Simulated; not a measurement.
The calculation used DFT PBE, scalar-relativistic, plane waves, PAW. Settings: cutoff 420 eV, Γ-centred meshes spaced at most about 0.3 Å⁻¹, and about 0.25 Å⁻¹ or finer for metals (2π included), Gaussian smearing. No spin polarisation.

These are static total energies at zero pressure.

Two relaxed structures of SnO₃:

A. Space group Pm-3n (No. 223), cubic, a = 4.219 Å. Sn has 12 O at 2.36 Å; O is surrounded by 2 O at 2.11 Å, 4 Sn at 2.36 Å and 8 O at 2.58 Å.

B. Space group P6_3/mmc (No. 194), hexagonal, a = 3.679 Å, c = 7.912 Å. Sn has 5 O at 2.04–2.12 Å; around O on a site of symmetry -6m2 lie 3 Sn at 2.12 Å; O on a site of symmetry 3m has 1 Sn at 2.04 Å and 3 O at 2.13 Å.

Question: Which would you expect to be lower, and how large is the difference?

Answer: B is lower, by 194 meV/atom. A has space group Pm-3n (No. 223), 9.4 Å³/atom and no gap on its mesh; B has space group P6_3/mmc (No. 194), 11.6 Å³/atom and no gap. Counting O atoms around Sn (those within 1.25 times the shortest such distance or 1.15 times the sum of covalent radii), A has Sn 12 and B has Sn 5. The lower one is the more open, so pressure narrows the difference. Both come from invented guesses.

Cells relaxed within their symmetry can be saddle points.
